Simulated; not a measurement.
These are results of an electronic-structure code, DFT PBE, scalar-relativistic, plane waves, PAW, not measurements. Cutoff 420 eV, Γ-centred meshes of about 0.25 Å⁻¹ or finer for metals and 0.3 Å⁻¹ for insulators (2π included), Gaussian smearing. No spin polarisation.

These are static total energies at zero pressure.

Two relaxed structures of Cd2S:

A.

```cif
data_structure
_symmetry_space_group_name_H-M 'P3m1'
_symmetry_Int_Tables_number 156
_cell_length_a 4.1754
_cell_length_b 4.1754
_cell_length_c 10.7092
_cell_angle_alpha 90.000
_cell_angle_beta 90.000
_cell_angle_gamma 120.000
_cell_volume 161.69
loop_
_atom_site_label
_atom_site_type_symbol
_atom_site_symmetry_multiplicity
_atom_site_Wyckoff_symbol
_atom_site_fract_x
_atom_site_fract_y
_atom_site_fract_z
_atom_site_occupancy
Cd1 Cd 1 b 0.33333 0.66667 0.33171 1
Cd2 Cd 1 b 0.33333 0.66667 0.85852 1
Cd3 Cd 1 c 0.66667 0.33333 0.67017 1
Cd4 Cd 1 a 0.00000 0.00000 0.00779 1
S1 S 1 a 0.00000 0.00000 0.24923 1
S2 S 1 b 0.33333 0.66667 0.57359 1
```

B.

```cif
data_structure
_symmetry_space_group_name_H-M 'Cmcm'
_symmetry_Int_Tables_number 63
_cell_length_a 3.7865
_cell_length_b 12.7541
_cell_length_c 5.6249
_cell_angle_alpha 90.000
_cell_angle_beta 90.000
_cell_angle_gamma 90.000
_cell_volume 271.64
loop_
_atom_site_label
_atom_site_type_symbol
_atom_site_symmetry_multiplicity
_atom_site_Wyckoff_symbol
_atom_site_fract_x
_atom_site_fract_y
_atom_site_fract_z
_atom_site_occupancy
Cd1 Cd 4 c 0.50000 0.66058 0.75000 1
Cd2 Cd 4 c 0.50000 0.96701 0.75000 1
S1 S 4 c 0.00000 0.81726 0.75000 1
```

Question: Which form is favoured at zero pressure, and by what margin per atom?

Answer: A is lower, by 24 meV/atom. A has space group P3m1 (No. 156), 26.9 Å³/atom and no gap on its mesh; B has space group Cmcm (No. 63), 22.6 Å³/atom and no gap. Counting S atoms around Cd (those within 1.25 times the shortest such distance or 1.15 times the sum of covalent radii; the shortest distance is added where it is long for a bond; a slash parts the counts of unlike sites), A has Cd 1/1 from 3.1 Å/3/4 and B has Cd 2/4. The lower one is the more open, so pressure narrows the difference. In A, Cd on its first site is surrounded by 4 S at 2.57–2.59 Å; around Cd on its second site lie 3 Cd at 2.89 Å, 1 S at 3.05 Å and 3 Cd at 3.14 Å; around S on its first site lie 4 Cd at 2.57–2.59 Å; 3 more sites not described. In B, Cd on its first site is surrounded by 4 S at 2.75–2.83 Å and 2 Cd at 3.11 Å; around Cd on its second site lie 2 S at 2.69 Å and 4 Cd at 2.94–3.11 Å; around S lie 6 Cd at 2.69–2.83 Å. Both come from trial cells of a structure search, whose lowest cell (P-4m2, 25.6 Å³/atom) lies 30 meV/atom below the lower of the two.

For metals, differences of a few meV/atom aren't resolved. With atoms moved at random, A ended within 5 meV/atom of its own energy, in a cell of lower symmetry. Other cells relaxed within their symmetry can be saddle points. Some types were kept out of the candidates beforehand, so the set may lack a known form.

The preference for A probably reflects how well it keeps the bonding of ordinary cadmium sulfide. Its sulfur atoms sit in nearly regular tetrahedra of cadmium, with short polar-covalent bonds such as the 2.57–2.59 Å contacts around the first sulfur site. The excess cadmium gathers between these sulfide slabs, where Cd–Cd contacts of 2.89 and 3.14 Å dominate and the sulfur at 3.05 Å is at most weakly bound. In B, sulfur has six cadmium neighbours at 2.69–2.83 Å, so denser packing is gained at the cost of longer, weaker individual bonds.

Relative to CdS, the composition carries two extra valence electrons per formula unit. The absence of a gap in either form suggests that these occupy delocalised, largely Cd 5s–5p states rather than localised Cd–Cd pair bonds. A thus resembles sulfide and metal separating on the atomic scale. The margin of 24 meV/atom says nothing about stability against actual separation into CdS and cadmium metal, the outcome expected from known cadmium chemistry.

Cost: 3 of the runs behind this (PBE cell relaxation; inputs of 6 atoms) took 80 s to 3.7 min of wall time each, on one thread of Intel Xeon 6975P-C (Granite Rapids). Launch command: `dft run input.yaml --threads 1 --pin off --max-ram 2560MiB --backend cpu --events-out ev --progress --plain --runs-dir out`. The hosts were shared with other jobs. The program was a development build.
